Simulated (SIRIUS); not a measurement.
Crystal: TePt.

```xyz
2
Lattice="3.5592 0.0000 0.0000 0.0000 3.5592 0.0000 0.0000 0.0000 3.5592" Properties=species:S:1:pos:R:3 pbc="T T T"
Pt    0.0000    0.0000    0.0000
Te    1.7796    1.7796    1.7796
```

Measurements of this composition are mostly on another form, of space group No. 166.

Base run:

* Program: SIRIUS 7.10.0
* Functional: WC
* Potentials or basis: PseudoDojo 0.4.1 PBE standard (scalar relativistic)
* Cutoff: 1152 eV
* Density cutoff: 4606 eV
* k mesh: 7 × 7 × 7
* Occupations: fermi-dirac, width 0.05 eV
* Spin: no spin polarisation

Its results: band gap on the k mesh none (metal or under the smearing width); pressure -13.7 GPa.

Problem. The run is repeated on the same cell with these changes: functional from WC to AM05; libxc names from ["XC_GGA_X_WC", "XC_GGA_C_PBE"] to ["XC_GGA_X_AM05", "XC_GGA_C_AM05"]. What comes out?

Solution. Band gap on the k mesh none (metal or under the smearing width); pressure -14.8 GPa.

Caveats: the potentials were made for another functional, which shifts forces and pressure.

Not every run made on this cell is shown here.

Wall time of the runs with 2 atoms in the input: WC single point, 52 s; AM05 single point, 57 s. They ran on one thread of Arm Neoverse V2. The times give a sense of scale, and aren't a controlled comparison. The hosts were shared with other jobs, which can slow a run.
